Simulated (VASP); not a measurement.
A run of VASP 6.6.1 is set up as follows.

File INCAR:

```
SYSTEM = CuO
PREC = Accurate ; ENCUT = 520
EDIFF = 1E-6 ; ISMEAR = 0
SIGMA = 0.02 ; LREAL = .False.
LASPH = .True. ; NELM = 80
ALGO = Normal ; ISIF = 2
LWAVE = .False. ; LCHARG = .True.
GGA = PE ; LELF = .True.
```

Contents of KPOINTS:

```
regular mesh
0
Gamma
  10 10 10
  0 0 0
```

The input POSCAR:

```
CuO
1.0
    0.0000000000      2.3272527300      2.3272527300
    2.3272527300      0.0000000000      2.3272527300
    2.3272527300      2.3272527300      0.0000000000
Cu O
1 1
Direct
    0.0000000000      0.0000000000      0.0000000000
    0.2500000000      0.2500000000      0.2500000000
```

Potentials or basis: VASP PAW PBE potentials, release 64 (Cu, O).

Command:

```sh
$ cat potpaw_PBE.64/Cu/POTCAR potpaw_PBE.64/O/POTCAR > POTCAR
$ mpirun -np 1 vasp_std > vasp.out
```

(1) What does it give for the pressure?

(2) What does it give for the band gap on the k mesh?

Answers

(1) -9.2 GPa.

(2) none (metal or under the smearing width).

Caveat: an odd number of electrons without spin polarisation forces a metal; a magnetic or distorted state may lie lower; the run has no spin polarisation; semilocal functionals often make such compounds metallic where correlation or magnetic order opens a gap, which also shifts bond lengths.

Cost: the VASP run behind this (2 atoms in its input) took 17 s of wall time on one MPI rank of Intel Xeon Platinum 8259CL (Skylake/Cascade Lake). The host was shared with other jobs, which can slow a run.
